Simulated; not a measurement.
# MoSe2 (1T (CdI2) bulk type): maximally localised Wannier functions, part 3 of 3

Where do the localised orbitals of MoSe2 (1T (CdI2) bulk type) sit, how far are they spread, and how do the settings change that? Plan: PBE, anion s p, 6×6×4; PBE, anion s p, 6×6×2; PBE, anion s p, 12×12×4; PBE, anion p, 6×6×4; PBE, metal d and anion p, 6×6×4; PBE, metal d and anion p, disentangled, 6×6×4; PBE, metal d, 6×6×4; r2SCAN, anion s p, 6×6×4; r2SCAN, metal d, 6×6×4 (level, trial orbitals, Wannier mesh).

Plane waves, PAW; no spin polarisation. The steps go on from the part before.

### 8 PBE, metal d, 6×6×4

input.yaml

```yaml
crystal:
  lattice:
    - [3.3028517917, 0.0, 0.0]
    - [-1.6514258959, 2.8603535566, 0.0]
    - [0.0, 0.0, 6.5200580396]
  atoms:
    - { symbol: Mo, position: [0.0, 0.0, 0.0] }
    - { symbol: Se, position: [0.3333333333, 0.6666666667, 0.2584225786] }
    - { symbol: Se, position: [0.6666666667, 0.3333333333, 0.7415774214] }
kpoints:
  mp_grid: { grid: [9, 9, 4] }
  band_path:
    path:
      - [[0.0, 0.0, 0.0], [0.5, 9.406058094373e-17, -6.98875625173e-33], [0.3333333333333, 0.3333333333333, -6.43955222393e-33], [0.0, 0.0, 0.0], [-5.000177425862e-51, 2.812929693204e-50, 0.5], [0.5, 9.406058094373e-17, 0.5], [0.3333333333333, 0.3333333333333, 0.5], [-5.000177425862e-51, 2.812929693204e-50, 0.5]]
      - [[0.5, 9.406058094373e-17, 0.5], [0.5, 9.406058094373e-17, -6.98875625173e-33]]
      - [[0.3333333333333, 0.3333333333333, 0.5], [0.3333333333333, 0.3333333333333, -6.43955222393e-33]]
    npoints: 10
hamiltonian:
  xc: pbe
scf:
  occupations: { method: fermi_dirac, width: 0.02 }
  n_extra_bands: 6
output:
  forces: false
  stress: false
  eigenvalues: true
  wannier:
    kmesh: [6, 6, 4]
    projections: [{ species: Mo, l: d, shell: 4 }]
    minimise: true
    write_hr: true
    conv_tol: 1.0e-08
    max_iter: 3000
  write_density: true
  write_potential: true
  elf: true
  volumetric_format: npy
```

Started as:

```
$ dft run input.yaml --threads 4 --pin off --max-ram 3686MiB --backend cpu --events-out ev --progress --plain --runs-dir out
```

Log:

```text
Warning: RAYON_NUM_THREADS=4 ignored (pool sized by the plan → 4); use --threads N
scf.n_extra_bands = 6 over 23 filled bands (N_el = 46.0): the run solves 29 bands
Engine: dft, aarch64-unknown-linux-gnu
Pseudopotentials: kind: paw
Pseudopotential: Mo, paw, valence charge 14, recommended cutoff 420 eV (normal), Mo.paw
Pseudopotential: Se, paw, valence charge 16, recommended cutoff 420 eV (normal), Se.paw
Functional definition: PBE
  parameter kappa = 0.804
  parameter beta = 0.06672455060314922
  exchange = pbe_x(kappa = kappa, mu = beta*pi^2/3)
  correlation = pbe_c(beta = beta)
Crystal: 3 atoms, lattice volume = 61.597 Å³
Basis set: ecut = 420 eV, 1245 PW (Γ)
Bands: 29, of which v1, the nominal top of the filled ones, is band 23 counted from 1 (22 counted from 0)
Symmetry: 12 space group operations
Space group: P-3m1 (ITA 164), of the structure as read, at distance tolerance 3.9e-5 Å
k-points: 43 of 324
Non-local potential: Mo, projectors of the file, l = 0: 3, l = 1: 2, l = 2: 2, l = 3: 1
Non-local potential: Se, projectors of the file, l = 0: 2, l = 1: 2, l = 2: 3, l = 3: 1
PAW form: soft (Blöchl's): semilocal exchange-correlation on the pseudo side does not see the compensation charge
PAW one-centre angular grid: Mo, 590 points (default); XC on 64 Gauss nodes
PAW one-centre angular grid: Se, 590 points (default); XC on 64 Gauss nodes
Initial density: superposition of atomic densities (neutral atoms: chi_scale 0, normalization atom), corrected by the library's trained network
Initial wavefunctions: pseudopotential atomic-orbital guess
Functional: x = pbe(κ = 0.804, μ = 0.2195149727645171), c = pbe(β = 0.06672455060314922)
SCF iter   1: F=—  HF=-15895.496300 eV  |F-HF|=—  |Δ(HF+E_count)|=         —  Δρ=3.67e-3  dr2=7.45e-3  ethr=1.77e-3  ⟨swp⟩=6.3  Hψ=5048  notcnv=0
preconditioner: auto → LDOS  [insulator: Δε(μ)=0.057 eV  Ē_g=9.163 eV  σ=0.020 eV  W_gap=0.59  n_scr=22 (ndim 8)  ℏωp=20.1 eV  f_vac=0.040  D(μ)=1.25/eV (n_scr^D=2)  ε∞_Penn≈5.8  β→1.0]
SCF iter   2: F=—  HF=-15895.498024 eV  |F-HF|=—  |Δ(HF+E_count)|=   1.72e-3  Δρ=1.38e-3  dr2=2.34e-3  ethr=1.62e-5  ⟨swp⟩=2.1  Hψ=2262  notcnv=0  defer=51
SCF iter   3: F=—  HF=-15895.497600 eV  |F-HF|=—  |Δ(HF+E_count)|=   4.24e-4  Δρ=2.39e-4  dr2=5.64e-5  ethr=5.09e-6  ⟨swp⟩=2.0  Hψ=1699  notcnv=0  defer=51
SCF iter   4: F=—  HF=-15895.497599 eV  |F-HF|=—  |Δ(HF+E_count)|=   7.80e-7  Δρ=7.60e-5  dr2=3.81e-6  ethr=1.23e-7  ⟨swp⟩=2.2  Hψ=1746  notcnv=0  defer=51
iter 5 did not close the SCF: its close was put off for the readings that it lacked (scf_convergence_deferred on its scf_iter line)
SCF iter   5: F=-15895.497599 eV  HF=-15895.497599 eV  |F-HF|=8.33e-8  |Δ(HF+E_count)|=   7.61e-8  Δρ=1.40e-5  dr2=7.26e-8  ethr=8.29e-9  ⟨swp⟩=2.1  Hψ=1629  notcnv=0  defer=51
SCF iter   6: F=-15895.497599 eV  HF=-15895.497599 eV  |F-HF|=3.55e-9  |Δ(HF+E_count)|=   9.37e-8  Δρ=3.14e-6  dr2=3.54e-9  ethr=1.58e-10  ⟨swp⟩=4.7  Hψ=3922  notcnv=0
SCF 1 converged in 6 iterations: F = -15895.497599 eV  dr2 = 3.54e-9
NSCF: frozen V_eff on 93 k-points
NSCF: frozen V_eff on 27 k-points
the Wannier pass solved 27 of the 144 points of its mesh, and has the states at the others by symmetry: states obtained by the crystal's operations at points that were solved too leave a residual of 1.09e-12 eV (read by the count's bands and the next), within 1.11e-5 eV
NSCF: frozen V_eff on 27 k-points
the Wannier pass solved 27 of the 144 points of its mesh, and has the states at the others by symmetry: states obtained by the crystal's operations at points that were solved too leave a residual of 1.11e-12 eV (read by the count's bands and the next), within 1.11e-5 eV
SCF converged after 6 iterations
Free energy (F): -15895.497599 eV
Harris-Foulkes:  -15895.497599 eV  (|F-HF|=3.55e-9)
Internal energy: -15895.495937 eV  (E = F + TS)
E sigma→0 (E₀):  -15895.496768 eV
Entropy (-TS):   -0.001663 eV (-0.554 meV/atom)
Fermi energy:    12.579566 eV
--- Per-component energies (eV) ---
  E_band       = -826.747785
  E_kinetic    = 678.840894
  E_local      = -5923.427467  (includes V_loc(G=0)·N_el)
  E_nonlocal   = -1047.263416
  E_hartree    = 2799.114939
  E_xc         = -392.365678
  E_vxc        = -426.040738  (∫ρ·V_xc dr)
  E_paw        = -7024.486207  (= ΣΔE_a)
  E_vpaw       = 292.915798  (= ΣTr[D̂ρ^β])
  E_aug_tail   = -0.001126  (compensation charges beyond the density's cutoff)
  E_ewald      = -4985.907876
  E_smearing   = -0.001663  (= −TS)
  E_closure    = 0.000000  (closes the sum)
  Σ components = -15895.497599   (vs F -15895.497599, Δ=0.00e0)
--- Band table (eV; the first three rows and the last of 43) ---
  k-point 0: bands = ["-49.0627", "-35.6647", "-35.6647", "-35.6644", "-35.6644", "-35.6235", "-35.6235", "-35.6233", "-35.6233", "-35.6058", "-35.6053", "-23.1455", "-23.0722", "-23.0722", "-2.5674", "-1.3378", "5.8420", "9.2830", "9.2830", "10.9954", "11.0308", "11.7296", "11.7296", "12.9704", "12.9704", "15.7086", "15.7086", "17.9933", "18.5860"]
  k-point 1: bands = ["-49.0627", "-35.6647", "-35.6647", "-35.6644", "-35.6644", "-35.6235", "-35.6235", "-35.6233", "-35.6233", "-35.6058", "-35.6054", "-23.1455", "-23.0722", "-23.0722", "-2.4534", "-1.5138", "6.2683", "9.2919", "9.2919", "9.6062", "11.7266", "11.7266", "11.8856", "12.9022", "12.9022", "15.8290", "15.8290", "18.5092", "18.9281"]
  k-point 2: bands = ["-49.0627", "-35.6647", "-35.6647", "-35.6644", "-35.6644", "-35.6235", "-35.6235", "-35.6232", "-35.6232", "-35.6056", "-35.6056", "-23.1456", "-23.0722", "-23.0722", "-2.2777", "-1.7489", "6.9283", "8.5935", "9.3009", "9.3009", "11.7236", "11.7236", "12.1370", "12.8378", "12.8378", "15.9480", "15.9480", "18.7671", "19.8277"]
  k-point 42: bands = ["-49.0373", "-35.6627", "-35.6619", "-35.6619", "-35.6617", "-35.6249", "-35.6247", "-35.6247", "-35.6232", "-35.6033", "-35.6033", "-23.2471", "-23.2471", "-23.0826", "-0.4017", "-0.4017", "7.1921", "7.1921", "7.3926", "8.5158", "8.8614", "8.8614", "12.6248", "12.6248", "13.3126", "15.9832", "15.9832", "19.5470", "19.5470"]
Wannier search: line search 1 of at most 3000: gauge-dependent spread (as the search counts it) 0.7880734 Å², largest recent change 1.4e-1 Å² and fall left 6.1e-4 Å² against conv_tol 1.0e-8 Å², 0 stops escaped
```

Wall time 3.8 s (4 threads of Arm Neoverse V2, shared host); peak memory 0.41 GiB.

wannier.win, as written (k points left out):

```
! dft wannier90 interface
! projections by site (counted from 0) and shell: 0 4D
! states of the run's bands (counted from 1): combinations of 17-26
! their least projectability: 0.3034
num_bands = 5
num_wann  = 5
num_iter  = 2000
conv_tol = 1e-8
conv_window = 5
guiding_centres = true
write_hr = true

begin unit_cell_cart
Ang
  3.3028517917305136  2.886750938717406e-11  0.0
  -1.6514258958902568  2.860353556559141  0.0
  0.0  0.0  6.5200580396
end unit_cell_cart

begin atoms_frac
Mo  0.0  0.0  0.0
Se  0.3333333333333333  0.6666666666666666  0.2584225786
Se  0.6666666666666666  0.3333333333333333  0.7415774214
end atoms_frac

mp_grid = 6 6 4
```

wannier.win names the bands that the functions span: combinations of 17-26 (counted from 1; 23 are filled by count, though the bands overlap). Combinations are drawn from entangled bands, so such a model needn't follow any one band.

The head of wannier.spreads.toml:

```toml
omega_i_ang2 = 20.427458331361315
omega_d_ang2 = 0.0000000000000000065965097780385515
omega_od_ang2 = 0.7433011486332926
omega_total_ang2 = 21.170759479994608
least_projectability = 0.3034143824437152
b_vectors_match_mmn = true
n_iter = 52
converged = true
rejected_fitted_steps = 1
```

The functions (centres in Å, on-site energies from the highest level of the last filled band):

```tsv
n	x	y	z	spread (Å²)	on-site (eV)	nearest atoms	distance (Å)
1	0.000	0.000	0.000	2.982	-2.124	Mo1	0.00
2	0.000	0.000	0.000	6.129	-3.675	Mo1	0.00
3	0.000	0.000	0.000	6.112	-3.672	Mo1	0.00
4	0.000	0.000	0.000	2.974	-2.225	Mo1	0.00
5	0.000	0.000	0.000	2.973	-2.227	Mo1	0.00
```

The largest hoppings ⟨m, 0|H|n, R⟩, one of each Hermitian pair (signs follow the phases of the functions):

```tsv
m	n	R	distance (Å)	t (eV)
4	4	1 0 0	3.30	-0.666
4	5	1 1 0	3.30	0.566
5	4	1 1 0	3.30	0.566
5	5	0 1 0	3.30	-0.552
5	5	1 0 0	3.30	0.481
1	1	1 1 0	3.30	-0.394
4	4	0 1 0	3.30	0.385
4	5	0 1 0	3.30	-0.366
```

Interpolated bands at the corners of the path, eV from the highest level of the last filled band:

```tsv
point	e1	e2	e3	e4	e5
Γ	-3.96	-3.94	-3.94	-1.50	-1.50
M	-4.94	-4.20	-4.13	-1.92	0.23
K	-5.30	-5.30	-2.59	-2.59	-0.75
Γ	-3.96	-3.94	-3.94	-1.50	-1.50
A	-4.56	-3.92	-3.92	-1.50	-1.50
L	-5.36	-4.11	-3.83	-1.38	0.23
H	-4.93	-4.93	-2.30	-2.30	-0.69
A	-4.56	-3.92	-3.92	-1.50	-1.50
L	-5.36	-4.11	-3.83	-1.38	0.23
M	-4.94	-4.20	-4.13	-1.92	0.23
H	-4.93	-4.93	-2.30	-2.30	-0.69
K	-5.30	-5.30	-2.59	-2.59	-0.75
```

Along the path each interpolated band stays within 0.83, 0.83, 1.98, 1.98, 0.87 eV of the nearest computed level, from the lowest band up.

Misses of an eV or more mean that the model does not follow those bands.

### 9 r2SCAN, anion s p, 6×6×4

input.yaml: that of step 8 with these lines changed.

```diff
@@ -18,3 +18,3 @@
 hamiltonian:
-  xc: pbe
+  xc: r2scan
 scf:
@@ -28,3 +28,3 @@
     kmesh: [6, 6, 4]
-    projections: [{ species: Mo, l: d, shell: 4 }]
+    projections: [{ species: Se, l: s, shell: 4 }, { species: Se, l: p, shell: 4 }]
     minimise: true
@@ -33,5 +33 @@
     max_iter: 3000
-  write_density: true
-  write_potential: true
-  elf: true
-  volumetric_format: npy
```

Started as:

```
$ dft run input.yaml --threads 4 --pin off --max-ram 3686MiB --backend cpu --events-out ev --progress --plain --runs-dir out
```

Log, shortened:

```text
Warning: RAYON_NUM_THREADS=4 ignored (pool sized by the plan → 4); use --threads N
scf.n_extra_bands = 6 over 23 filled bands (N_el = 46.0): the run solves 29 bands
[...]
[... 1 set-up line as earlier in the session ...]
Pseudopotential: Mo, paw, valence charge 14, recommended cutoff 500 eV (meta_gga), Mo.paw
Pseudopotential: Se, paw, valence charge 16, recommended cutoff 500 eV (meta_gga), Se.paw
Functional definition: r2SCAN
[...]
Crystal: 3 atoms, lattice volume = 61.597 Å³
[...]
SCF converged after 7 iterations
Free energy (F): -15925.316288 eV
[...]
E sigma→0 (E₀):  -15925.315756 eV
Entropy (-TS):   -0.001063 eV (-0.354 meV/atom)
Fermi energy:    12.490252 eV
[...]
--- Band table (eV; the first three rows and the last of 43) ---
[...]
Wannier search: line search 1 of at most 3000: gauge-dependent spread (as the search counts it) 4.0062944 Å², largest recent change 7.1e-1 Å² and fall left 4.5e-2 Å² against conv_tol 1.0e-8 Å², 0 stops escaped
```

Wall time 7.3 s (4 threads of Arm Neoverse V2, shared host); peak memory 0.51 GiB.

wannier.win names the bands that the functions span: 15-16, combinations of 17-27 (counted from 1; 23 are filled by count, though the bands overlap). Combinations are drawn from entangled bands, so such a model needn't follow any one band.

The head of wannier.spreads.toml:

```toml
omega_i_ang2 = 12.789046908916134
omega_d_ang2 = 0.020158211682084076
omega_od_ang2 = 2.3298443628520045
omega_total_ang2 = 15.139049483450222
least_projectability = 0.7307870761533923
b_vectors_match_mmn = true
n_iter = 39
converged = true
rejected_fitted_steps = 1
```

The functions (centres in Å, on-site energies from the highest level of the last filled band):

```tsv
n	x	y	z	spread (Å²)	on-site (eV)	nearest atoms	distance (Å)
1	0.000	1.907	2.061	1.851	-7.625	Se2	0.38
2	1.651	0.953	4.459	1.851	-7.625	Se3	0.38
3	0.439	2.160	1.296	1.906	-6.865	Se2	0.64
4	-0.439	2.160	1.296	1.906	-6.865	Se2	0.64
5	0.000	1.400	1.296	1.906	-6.865	Se2	0.64
6	1.213	0.700	5.224	1.906	-6.865	Se3	0.64
7	2.090	0.700	5.224	1.906	-6.865	Se3	0.64
8	1.651	1.460	5.224	1.906	-6.865	Se3	0.64
```

Along the path each interpolated band stays within 0.01, 0.01, 0.29, 0.66, 0.61, 0.63, 0.69, 0.88 eV of the nearest computed level, from the lowest band up.

### 10 r2SCAN, metal d, 6×6×4

input.yaml: that of step 9 with these lines changed.

```diff
@@ -28,3 +28,3 @@
     kmesh: [6, 6, 4]
-    projections: [{ species: Se, l: s, shell: 4 }, { species: Se, l: p, shell: 4 }]
+    projections: [{ species: Mo, l: d, shell: 4 }]
     minimise: true
```

Started as:

```
$ dft run input.yaml --threads 4 --pin off --max-ram 3686MiB --backend cpu --events-out ev --progress --plain --runs-dir out
```

Log, shortened:

```text
Warning: RAYON_NUM_THREADS=4 ignored (pool sized by the plan → 4); use --threads N
scf.n_extra_bands = 6 over 23 filled bands (N_el = 46.0): the run solves 29 bands
[...]
[... 4 set-up lines as earlier in the session ...]
[...]
Crystal: 3 atoms, lattice volume = 61.597 Å³
[...]
SCF converged after 7 iterations
Free energy (F): -15925.316288 eV
[...]
E sigma→0 (E₀):  -15925.315756 eV
Entropy (-TS):   -0.001063 eV (-0.354 meV/atom)
Fermi energy:    12.490252 eV
[...]
--- Band table (eV; the first three rows and the last of 43) ---
[...]
Wannier search: line search 1 of at most 3000: gauge-dependent spread (as the search counts it) 0.7754880 Å², largest recent change 1.4e-1 Å² and fall left 7.5e-4 Å² against conv_tol 1.0e-8 Å², 0 stops escaped
```

Run time: 6.9 s. Hardware: 4 threads of Arm Neoverse V2, shared host; peak memory 0.51 GiB.

wannier.win names the bands that the functions span: combinations of 17-26 (counted from 1; 23 are filled by count, though the bands overlap). Combinations are drawn from entangled bands, so such a model needn't follow any one band.

The head of wannier.spreads.toml:

```toml
omega_i_ang2 = 20.302248452725216
omega_d_ang2 = 0.0000000000000000011943584717248341
omega_od_ang2 = 0.7152227391368362
omega_total_ang2 = 21.017471191862054
least_projectability = 0.3025642529783557
b_vectors_match_mmn = true
n_iter = 43
converged = true
rejected_fitted_steps = 1
```

The functions (centres in Å, on-site energies from the highest level of the last filled band):

```tsv
n	x	y	z	spread (Å²)	on-site (eV)	nearest atoms	distance (Å)
1	0.000	0.000	0.000	2.784	-2.142	Mo1	0.00
2	0.000	0.000	0.000	6.225	-3.858	Mo1	0.00
3	0.000	0.000	0.000	6.208	-3.855	Mo1	0.00
4	0.000	0.000	0.000	2.900	-2.244	Mo1	0.00
5	0.000	0.000	0.000	2.900	-2.247	Mo1	0.00
```

Along the path each interpolated band stays within 0.83, 0.94, 2.16, 2.16, 0.89 eV of the nearest computed level, from the lowest band up.

Misses of an eV or more mean that the model does not follow those bands.

### 11 Comparison

```tsv
run	functions	total spread (Å²)	invariant part (Å²)	mean spread (Å²)	largest miss of a band (eV)	time
PBE, anion s p, 6×6×4	8	15.669	13.275	1.959	0.83	4 s
PBE, anion s p, 6×6×2	8	15.046	12.630	1.881	0.82	3.2 s
PBE, anion s p, 12×12×4	8	18.988	16.674	2.373	0.84	8.8 s
PBE, anion p, 6×6×4	6	15.725	15.356	2.621	0.82	3.8 s
PBE, metal d and anion p, 6×6×4	11	20.621	19.463	1.875	0.30	4.6 s
PBE, metal d and anion p, disentangled, 6×6×4	11	18.632	17.806	1.694	0.74	6 s
PBE, metal d, 6×6×4	5	21.171	20.427	4.234	1.98	3.8 s
r2SCAN, anion s p, 6×6×4	8	15.139	12.789	1.892	0.88	7.3 s
r2SCAN, metal d, 6×6×4	5	21.017	20.302	4.203	2.16	6.9 s
```

### 12 Summary of results

What follows sums up all 3 parts.

```
                                                   quantity                                 value
                        total spread, PBE, anion s p, 6×6×4             15.67 Å² over 8 functions
                        total spread, PBE, anion s p, 6×6×2             15.05 Å² over 8 functions
                      total spread, PBE, anion s p, 12×12×4             18.99 Å² over 8 functions
                          total spread, PBE, anion p, 6×6×4             15.72 Å² over 6 functions
              total spread, PBE, metal d and anion p, 6×6×4            20.62 Å² over 11 functions
total spread, PBE, metal d and anion p, disentangled, 6×6×4            18.63 Å² over 11 functions
                          total spread, PBE, metal d, 6×6×4             21.17 Å² over 5 functions
                     total spread, r2SCAN, anion s p, 6×6×4             15.14 Å² over 8 functions
                       total spread, r2SCAN, metal d, 6×6×4             21.02 Å² over 5 functions
                                   centres of the first set  0.37 to 0.63 Å from the nearest atom
```

**Reading.** With PBE, anion s p, 6×6×4 the 8 functions move off the atoms, with a mean spread of 1.96 Å²; 85 % of the total is gauge invariant. The total spread goes from 15.05 Å² on 6×6×2 to 18.99 Å² on 12×12×4: finite differences in k understate it on coarse meshes, while the largest miss of a band goes from 0.82 to 0.84 eV. On one set and mesh the functional gives 15.67 (PBE), 15.14 (r2SCAN) Å². The disentangled models miss some band by up to 0.7 eV, which may lie outside their frozen windows.
